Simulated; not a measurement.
Method: DFT PBE, scalar-relativistic, plane waves, PAW. All cells share a 420 eV cutoff and Γ-centred k meshes spaced about 0.3 Å⁻¹ or finer (0.25 for metals, 2π included). Collinear spin where magnetic atoms keep a moment.

Structures of MoBr2, relaxed with PBE:

A. (ferromagnetic moments up to 1.5 μB)

```
Mo Br
1.0
     1.86379    1.07606    7.22494
    -1.86379    1.07606    7.22494
     0.00000   -2.15212    7.22494
Mo Br
1 2
Cartesian
  0.0000 0.0000 0.0000
  0.0000 0.0000 15.9824
  0.0000 0.0000 5.6925
```

B. (ferromagnetic moments up to 1.1 μB)

```
Mo Br
1.0
     3.30269   -1.68938    0.00000
     3.30269    1.68938    0.00000
    -0.40445    0.00000    7.43692
Mo Br
1 2
Direct
  0.00000 0.00000 0.00000
  0.32924 0.32924 0.21741
  0.67076 0.67076 0.78259
```

With PBE the energies per atom relative to A are: B −9 meV.

**Question.** What do the differences become with r2SCAN (500 eV) at these PBE geometries?

**Answer.** The order changes from B < A to A < B.

```json
{"cell": "A", "group": "R-3m", "coarse PBE screen (meV/atom, to 10)": "0", "PBE, fine mesh (meV/atom)": "0", "r2SCAN at the PBE cell (meV/atom)": "0", "r2SCAN pressure (GPa)": "-0.2", "gap PBE (eV)": "0.00", "gap r2SCAN (eV)": "0.00"}
{"cell": "B", "group": "C2/m", "coarse PBE screen (meV/atom, to 10)": "-10", "PBE, fine mesh (meV/atom)": "-9", "r2SCAN at the PBE cell (meV/atom)": "29", "r2SCAN pressure (GPa)": "1.2", "gap PBE (eV)": "0.00", "gap r2SCAN (eV)": "0.00"}
```

Energies count from A, gaps are read on the mesh, and pressure is positive in compression.

The k mesh leaves some 4 meV/atom of noise in the energy of each metallic cell. Weakly bound directions are ill-defined at this level, which has no dispersion term (R-3m, C2/m), and this can change margins and order among such cells. Cells relaxed within their symmetry can be saddle points.

Wall-clock times with 3 atoms in the input, where recorded: r2SCAN single point (2 runs), 88 s to 2.7 min each; PBE cell relaxation (2 runs), 99 s to 4.1 min each. They ran on one thread of Intel Xeon at 2.7 GHz. Launch command: `dft run input.yaml --threads 1 --pin off --max-ram 2560MiB --backend cpu --events-out ev --progress --plain --runs-dir out`. Each time covers all that its run computed. The hosts were shared with other jobs. The program was a development build.
